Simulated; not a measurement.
Theory: DFT PBE, scalar-relativistic, plane waves, PAW. Settings: cutoff 420 eV, Γ-centred meshes spaced at most about 0.3 Å⁻¹, and about 0.25 Å⁻¹ or finer for metals (2π included), Gaussian smearing. Spin is collinear.

Temperature and zero-point effects are left out.

Problem. Order these relaxed structures of Na2N by energy, lowest first, with the energy over the lowest of them.
A.
(parallel moments up to 1.2 μB)
Space group Fd-3m:1 (No. 227). a = 7.468 Å, b = 7.468 Å, c = 7.468 Å, α = 90.00°, β = 90.00°, γ = 90.00°
```
atom  site  symmetry       x       y       z
  Na   16d      .-3m  0.1250  0.6250  0.1250
   N    8a      -43m  0.5000  0.0000  0.5000
```

B.
(parallel moments up to 1.5 μB)
Space group P6/mmm (No. 191). a = 3.895 Å, b = 3.895 Å, c = 7.990 Å, α = 90.00°, β = 90.00°, γ = 120.00°
```
atom  site  symmetry       x       y       z
  Na    2e       6mm  0.0000  0.0000  0.2833
   N    1a     6/mmm  0.0000  0.0000  0.0000
```

C.
(parallel moments up to 0.9 μB)
Space group Fm-3m (No. 225). a = 5.866 Å, b = 5.866 Å, c = 5.866 Å, α = 90.00°, β = 90.00°, γ = 90.00°
| atom | site | symmetry | x | y | z |
| --- | --- | --- | --- | --- | --- |
| Na | 8c | -43m | 0.2500 | 0.7500 | 0.7500 |
| N | 4a | m-3m | 0.0000 | 0.0000 | 0.0000 |

Solution. C (0 meV/atom), B (794 meV/atom), A (964 meV/atom). Forms: C anti-fluorite type, Fm-3m; B P6/mmm; A cubic Laves (C15) type, Fd-3m. Counting N atoms around Na (those within 1.25 times the shortest such distance or 1.15 times the sum of covalent radii; the shortest distance is added where it is long for a bond): C has Na 4; B has Na 1; A has Na 6 from 3.1 Å. All come from invented guesses. Even the lowest of the cells shown lies +0.49 eV/atom against the elements.

Another magnetic order may lie lower. Cells relaxed within their symmetry can be saddle points. Some structure types and database cells were kept out of the candidates from the start, so a known form may be missing.
